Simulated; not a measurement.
# Energy ranking of HfTi2Si2 structures

These are results of DFT PBE, scalar-relativistic, plane waves, PAW, not measurements. All cells share a 420 eV cutoff and Γ-centred k meshes spaced at most about 0.3 Å⁻¹ (about 0.25 or finer for metals, 2π included). Spin is collinear in cells that carry moments; the others ran without spin or lost their moments.

The zero of energy is the elements' standard structures at the same level; no fitted shifts are applied.

Temperature and zero-point effects are left out. The comparison covers the computed candidates alone. Spin–orbit coupling, which can matter for Hf, is left out. The magnetic state reached may not be the lowest.

Invented guesses were relaxed alike, and ends that match in structure, energy and magnetic state were merged. ΔE counts from the first row. Coordination counts Si atoms around Hf and Ti (those within 1.25 times the shortest such distance or 1.15 times the sum of covalent radii, 1.27 where that leaves under three; a plus sign parts nearer from farther groups; the shortest distance is added where it exceeds 1.18 times the sum of covalent radii; a slash parts the counts of unlike sites). The ends were matched against large subsets of the Crystallography Open Database and the Materials Project, so a missing match doesn't prove that a structure is unreported.

```tsv
#	reached from	type and space group	atoms	Å³/atom	coordination	ΔE (meV/atom)	gap on mesh (eV)	moments	in databases
1	Li2MnO2 type (P-3m1)	P-3m1 (No. 164)	5	18.3	Hf 6, Ti 3+1	0	0.00	none	no match
2	random cell	P4/mmm (No. 123)	5	19.5	Hf 4, Ti 4	630	0.00	none	no match
3	random cell	P4/mmm (No. 123)	5	26.5	Hf 2+4, Ti 2	1336	0.00	none	no match
4	random cell	P-6m2 (No. 187)	5	24.2	Hf 2, Ti 6/6 from 3.6 Å	1443	0.00	parallel, 0.7 μB	no match
```

The lowest: Space group P-3m1 (No. 164), trigonal, a = 3.925 Å, c = 6.863 Å. Hf is surrounded by 6 Si at 2.72 Å and 6 Ti at 3.40 Å; Ti has 3 Si at 2.49 Å, 1 Si at 2.83 Å, 3 Ti at 2.89 Å and 3 Hf at 3.40 Å; around Si lie 3 Ti at 2.49 Å, 3 Hf at 2.72 Å and 1 Ti at 2.83 Å. Its energy over the elements is −0.40 eV/atom. Whether it is stable depends on the other phases of the system, which aren't compared here. An observed structure of this formula, if there is one, may be missing.

```
Hf Ti Si
1.0
     3.92464    0.00000    0.00000
    -1.96232    3.39884    0.00000
     0.00000    0.00000    6.86304
Hf Ti Si
1 2 2
Direct
  0.00000 0.00000 0.00000
  0.66667 0.33333 0.36920
  0.33333 0.66667 0.63080
  0.33333 0.66667 0.21866
  0.66667 0.33333 0.78134
```

The second: Space group P4/mmm (No. 123), tetragonal, a = 3.559 Å, c = 7.692 Å. Around Hf lie 4 Si at 2.52 Å and 2 Ti at 2.66 Å; Ti is surrounded by 1 Ti at 2.37 Å, 1 Hf at 2.66 Å and 4 Si at 2.78 Å; around Si on its first site lie 4 Hf at 2.52 Å; Si on its second site is surrounded by 8 Ti at 2.78 Å. Counting Si atoms around Hf and Ti, the first has Hf 6, Ti 3+1 and the second has Hf 4, Ti 4. Cells relaxed within their symmetry can be saddle points. Some types were kept out of the candidates beforehand, so the set may lack a known form.
